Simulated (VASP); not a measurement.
ZnCdS2:

```
Zn Cd S
1.0
     3.98000    0.00000    0.00000
     0.00000    6.89000    0.00000
     0.00000    0.00000    6.50000
Zn Cd S
2 2 4
Direct
  0.00000 0.83330 0.50000
  0.00000 0.16670 0.00000
  0.50000 0.33330 0.50000
  0.50000 0.66670 0.00000
  0.00000 0.16670 0.37500
  0.50000 0.66670 0.37500
  0.00000 0.83330 0.87500
  0.50000 0.33330 0.87500
```

The cell was built by a generator and needn't be a form met in nature.

- Program: VASP 6.6.1
- Task: relaxation of cell and atoms
- Functional: PBE
- Potentials or basis: VASP PAW PBE potentials, release 64 (Zn, Cd, S)
- Cutoff: 520 eV
- k mesh: 4 × 2 × 2
- Occupations: gaussian, width 0.15 eV
- Spin: no spin polarisation

At the start: pressure 3.5 GPa; volume 22.28 Å³/atom.

Task: How do energy, volume and symmetry change on relaxing?

Result: Over 9 steps the energy falls by 69.1 meV/atom and the volume is 23.06 Å³/atom (+3.5 %); space group Pmc2_1 (No. 26, to 0.05 Å).

Step by step:
| step | energy change (eV) | largest force (eV/Å) | pressure (GPa) | volume (Å³) |
| --- | --- | --- | --- | --- |
| 1 | 0.0000 | 1.6256 | 3.48 | 178.24 |
| 2 | -0.4025 | 0.6469 | -1.64 | 191.01 |
| 3 | -0.4057 | 0.5657 | -2.32 | 192.43 |
| 4 | -0.5366 | 0.1881 | -0.56 | 186.52 |
| 5 | -0.5494 | 0.1130 | 0.10 | 184.50 |
| 6 | -0.5497 | 0.1125 | -0.14 | 184.30 |
| 7 | -0.5497 | 0.1111 | 0.35 | 183.91 |
| 8 | -0.5498 | 0.1275 | 0.14 | 184.14 |
| 9 | -0.5528 | 0.0765 | -0.36 | 184.45 |

Final structure:
```
CELL_PARAMETERS angstrom
4.02200 0.00000 0.00000
0.00000 6.97652 0.00000
0.00000 0.00000 6.57365
ATOMIC_POSITIONS crystal
Zn 0.00000 0.83636 0.50075
Zn 0.00000 0.16364 0.00075
Cd 0.50000 0.33145 0.49917
Cd 0.50000 0.66855 0.99917
S 0.00000 0.14846 0.35968
S 0.50000 0.68415 0.39040
S 0.00000 0.85154 0.85969
S 0.50000 0.31585 0.89040
```

Caveat: the k mesh is coarse (spacing up to 0.48 Å⁻¹), so the values aren't converged.

Timing: the PBE cell relaxation behind this (8 atoms in its input) needed 45 s of wall time on 4 MPI ranks of AMD EPYC 9R14 (Zen 4). Launch command: `mpirun -np 4 vasp_std > vasp.out`. The host was shared with other jobs.
